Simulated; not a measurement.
Level of theory: DFT PBE, scalar-relativistic, plane waves, PAW. All cells share a 420 eV cutoff and Γ-centred k meshes spaced about 0.3 Å⁻¹ or finer (0.25 for metals, 2π included). No spin polarisation in the final relaxations.

Each of these unrelaxed guesses is relaxed in cell and atoms within its symmetry. A guess keeps its type if space group and coordination stay and the shape of the cell changes little (axis ratios within about 15 %, angles within 6°); the volume may change.

1. Be3Te2Se

Space group Imm2 (No. 44). a = 3.767 Å, b = 11.300 Å, c = 5.327 Å, α = 90.00°, β = 90.00°, γ = 90.00°
| atom | site | symmetry | x | y | z |
| --- | --- | --- | --- | --- | --- |
| Be | 4d | m.. | 0.5000 | 0.3333 | 0.2500 |
| Be | 2b | mm2 | 0.5000 | 0.0000 | 0.2500 |
| Te | 4d | m.. | 0.5000 | 0.1667 | 0.5000 |
| Se | 2a | mm2 | 0.0000 | 0.0000 | 0.0000 |

2. B3As5

Space group P3m1 (No. 156). a = 3.420 Å, b = 3.420 Å, c = 13.000 Å, α = 90.00°, β = 90.00°, γ = 120.00°
```csv
atom,site,symmetry,x,y,z
B,1b,3m.,0.3333,0.6667,0.0500
B,1c,3m.,0.6667,0.3333,0.2600
B,1a,3m.,0.0000,0.0000,0.6915
As,1a,3m.,0.0000,0.0000,0.0000
As,1b,3m.,0.3333,0.6667,0.2100
As,1c,3m.,0.6667,0.3333,0.4200
As,1b,3m.,0.3333,0.6667,0.7415
As,1a,3m.,0.0000,0.0000,0.5315
```

3. In3GaSb2N2

Space group Cmm2 (No. 35). a = 7.790 Å, b = 7.790 Å, c = 5.510 Å, α = 90.00°, β = 90.00°, γ = 90.00°
| atom | site | symmetry | x | y | z |
| --- | --- | --- | --- | --- | --- |
| In | 4c | ..2 | 0.7500 | 0.2500 | 0.5000 |
| In | 2b | mm2 | 0.0000 | 0.5000 | 0.0000 |
| Ga | 2a | mm2 | 0.0000 | 0.0000 | 0.0000 |
| Sb | 4e | m.. | 0.0000 | 0.2500 | 0.2500 |
| N | 4d | .m. | 0.2500 | 0.5000 | 0.7500 |

Question: Which keep their type?

Answer: Guesses 1 and 2 keep their type.

```csv
guess,kept,start group,end group,V start (Å³/atom),V end,"b/a and c/a, end over start",nearest neighbours start,nearest neighbours end
1,yes,Imm2,Imm2,18.9,20.8,"1.00, 1.00","Be 4, Se 4, Te 4","Be 4, Se 4, Te 4"
2,yes,P3m1,P3m1,16.5,16.6,"1.00, 0.98","As 1/3/4, B 4","As 1/3/4, B 4"
3,no,Cmm2,Cmm2,20.9,23.2,"1.28, 1.33","Ga 4, In 4, N 4, Sb 4","Ga 2, In 2, N 2, Sb 4"
```

Neighbours count within 15 % of an atom's shortest distance; end groups are read at 0.02 Å (0.05 Å in metals).

Weakly bound directions are ill-defined at this level, which has no dispersion term (B3As5 P3m1). Spin–orbit coupling, which can matter for Sb and Te, is left out. With atoms moved at random, Be3Te2Se Imm2 came back. Without a clear test, and held by symmetry: B3As5 P3m1 and In3GaSb2N2 Cmm2.

In counts of neighbours, a slash parts the counts of unlike sites.

Timing: 6 of the runs behind this (PBE cell relaxation; inputs of 6 to 8 atoms) took 20 s to 2.6 min of wall time each (median 54 s), on one thread of Intel Xeon 6975P-C (Granite Rapids). Launch command: `dft run input.yaml --threads 1 --pin off --max-ram 2560MiB --backend cpu --events-out ev --progress --plain --runs-dir out`. The hosts were shared with other jobs. The program was a development build.
